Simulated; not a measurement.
Level of theory: DFT PBE, scalar-relativistic, plane waves, PAW. Cutoff 420 eV, Γ-centred meshes of about 0.25 Å⁻¹ or finer for metals and 0.3 Å⁻¹ for insulators (2π included), Gaussian smearing. No spin polarisation.

Relaxed structures of Ga2PN, with energies over the first row. Coordination counts N or P atoms around Ga (for each partner element, those within 1.25 times its shortest distance or 1.15 times the sum of covalent radii, where it is the nearest in units of that sum or under 1.3).

```json
{"#": "1", "form": "P-4m2", "sites": "Ga 2g; P 1a; N 1c", "V (Å³/atom)": "16.0", "coordination": "Ga 4", "ΔE (meV/atom)": "0"}
{"#": "2", "form": "P3m1", "sites": "Ga 1b, 1a; P 1a; N 1b", "V (Å³/atom)": "16.1", "coordination": "Ga 4", "ΔE (meV/atom)": "33"}
```

A further structure, relaxed alike:

```
Ga P N
1.0
    -2.52320    2.52320    4.94980
     2.52320   -2.52320    4.94980
     2.52320    2.52320   -4.94980
Ga P N
4 2 2
Direct
  0.56734 0.62500 0.44234
  0.18266 0.12500 0.55766
  0.87500 0.43266 0.05766
  0.37500 0.81734 0.94234
  0.00000 0.00000 0.00000
  0.75000 0.25000 0.50000
  0.50000 0.50000 0.00000
  0.25000 0.75000 0.50000
```

Problem. Where does it fall in the ranking, and at what energy?

Solution. It is the lowest, 96 meV/atom below row 1, with space group I-42d (No. 122) and 15.8 Å³/atom. Counting N or P atoms around Ga, this cell and row 1 both have Ga 4. Ga is surrounded by 2 N at 2.02 Å and 2 P at 2.35 Å; around P lie 4 Ga at 2.35 Å; N has 4 Ga at 2.02 Å.

Trial moments fell under 0.15 μB along the way in P-4m2 and P3m1; another start might hold them. Cells relaxed within their symmetry can be saddle points. Some structure types and database cells were kept out of the candidates from the start, so a known form may be missing.

Wall-clock times, where recorded: PBE single point (4 runs, 4 atoms), 13 to 16 s each; PBE cell relaxation (3 runs, 4 to 8 atoms), 69 s to 2.1 min each. They ran on one thread of Intel Xeon Platinum 8259CL (Skylake/Cascade Lake). Launch command: `dft run input.yaml --threads 1 --pin off --max-ram 2560MiB --backend cpu --events-out ev --progress --plain --runs-dir out`. This isn't a like-for-like benchmark. The hosts were shared with other jobs. The program was a development build.
